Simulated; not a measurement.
**Structures of Zr3B: which is lowest?**

Plane-wave DFT with scalar-relativistic PAW potentials, cutoff 420 eV, Γ-centred meshes chosen by cell and gap, Gaussian smearing with energies taken to zero width. Every cell was relaxed (cell and atoms) in a run of its own, within the symmetry of its start. Functional: PBE.

Relaxed structures (starts from databases or built by putting these elements on another compound's sites):
A. Pm-3m, 4 atoms in the computed cell, a = 4.153 Å; sites (symmetry × multiplicity) Zr 4/mm.m × 3, B m-3m × 1; start: built
B. R-3c, 8 atoms in the computed cell, a = 5.823 Å, c = 16.377 Å; sites (symmetry × multiplicity) Zr .2 × 18, B -3. × 6; start: built
C. P6/mmm, 4 atoms in the computed cell, a = 4.540 Å, c = 4.530 Å; sites (symmetry × multiplicity) Zr -6m2 × 2 + 6/mmm × 1, B 6/mmm × 1; start: built

Task: Rank them by energy. Could pressure change the order?

Result:
```tsv
structure	group	E − E(lowest) (meV/atom)	V (Å³/atom)	gap on mesh (eV)
B	R-3c	0.0	20.04	0.00
A	Pm-3m	382	17.91	0.00
C	P6/mmm	433	20.22	0.00
```

B is lowest, 382 meV/atom under A. A is denser by 2.13 Å³/atom, so pressure favours it: ΔE/ΔV, with ΔE in eV and 1 eV/Å³ = 160.2 GPa, gives about 29 GPa for equal enthalpy if both cells were rigid; at such pressures compression changes ΔV much, so this is a scale only. Other structures may lie lower than all of these, and vibrations aren't counted.

Time and hardware: 3 timed runs behind this (PBE cell relaxation; inputs of 4 to 8 atoms) took 63 s to 5.2 min of wall time each, on one thread (processor not recorded). Launch command: `dft run input.yaml --threads 1 --pin off --max-ram 2560MiB --backend cpu --events-out ev --progress --plain --runs-dir out`. The program was a development build.
